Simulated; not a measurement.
Ca3Hg from its elements: all-electron against pseudopotential results

```yaml
crystal:
  lattice:
    - [4.99581, 0.00000, 0.00000]
    - [0.00000, 4.99581, 0.00000]
    - [0.00000, 0.00000, 4.99581]
  atoms:
    - { symbol: Ca, position: [0.50000, 0.00000, 0.00000] }
    - { symbol: Ca, position: [0.00000, 0.00000, 0.50000] }
    - { symbol: Ca, position: [0.00000, 0.50000, 0.00000] }
    - { symbol: Hg, position: [0.50000, 0.50000, 0.50000] }
```

The cell comes from a relaxation on PAW files under the same functional, begun from a database entry that needn't be the ground state.

Level of theory: DFT with PBEsol, scalar-relativistic, in the program; a Γ-centred 7×7×7 k mesh, Fermi–Dirac smearing of 0.05 eV, no spin polarisation. LAPW: all electrons, basis error target 0.5 meV/atom; PAW: frozen-core files, cutoff 420 eV.

The elements are taken as Ca fcc, Hg alpha-Hg, each relaxed on PAW files under the same functional and computed by the same method as the compound; zero-point and thermal terms are left out.

Spin–orbit coupling is left out, which matters for the heavy atoms. The PAW files were made under PBE.

(1) Give the formation energy by each method, with the residual pressure at this cell and the LAPW gap.

(2) Give the LAPW value for one formula unit in kJ/mol.

## Answers

(1) 

```csv
method,ΔE(formation) (eV/atom),P at this cell (GPa),gap (eV)
LAPW,-0.214,0.00,0.00
PAW,-0.214,0.00,–
```

(2) -0.214 eV/atom × 4 atoms × 96.485 kJ/(mol·eV) = -82.6 kJ/mol, at zero temperature and without zero-point motion.

Of two timed runs behind this (inputs of 4 atoms), the shorter took 7.4 s of wall time and the longer 37 s, on one thread of Arm Neoverse V1. Launch command: `dft run input.yaml --threads 1 --pin off --max-ram 3072MiB --backend cpu --events-out ev --progress --plain --runs-dir out`. The hosts were shared, so the times are rough. The program was a development build.
